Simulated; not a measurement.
# One input, then a changed one: SnSb (rocksalt type)

First run: DFT, PBE, PAW with the program's default frozen-core files, scalar-relativistic.

Command: `dft run input.yaml --threads 2 --pin off --max-ram 4096MiB --backend cpu --events-out ev --progress --plain --runs-dir out` It took 5.4 s on 2 threads of Intel(R) Xeon(R) Platinum 8488C (Sapphire Rapids), with other jobs on the host, peak memory 0.45 GiB.

```yaml
crystal:
  lattice:
    - [0.0, 3.065, 3.065]
    - [3.065, 0.0, 3.065]
    - [3.065, 3.065, 0.0]
  atoms:
    - { symbol: Sn, position: [0.0, 0.0, 0.0] }
    - { symbol: Sb, position: [0.5, 0.5, 0.5] }
kpoints:
  mp_grid: { grid: [12, 12, 12] }
scf:
  occupations: { method: fermi_dirac, width: 0.08 }
hamiltonian:
  xc: pbe
  pseudopotentials: { kind: paw }
output:
  forces: true
  stress: true
  write_density: true
  write_potential: true
  elf: true
  volumetric_format: npy
relax:
  f_tol: 0.005
  max_steps: 40
  cell: {}
```

The start is a guessed cell of a prototype that needn't be stable.

This run: bulk cell relaxed.

It converges in 22 SCF iterations over all geometries at a pressure of -0.05 GPa, ending at 29.68 Å³/atom, cutoff 420 eV.

The input is then changed:

```diff
   stress: true
-  write_density: true
-  write_potential: true
-  elf: true
-  volumetric_format: npy
 relax:
   cell: {}
+basis:
+  ecutrho_ratio: 6
+accuracy: low
```

Question: What does the second run give?

Answer: It converges in 22 SCF iterations over all geometries at a pressure of -0.05 GPa, ending at 29.68 Å³/atom, cutoff 420 eV, free energy 0.0 meV/atom against the first run's. 
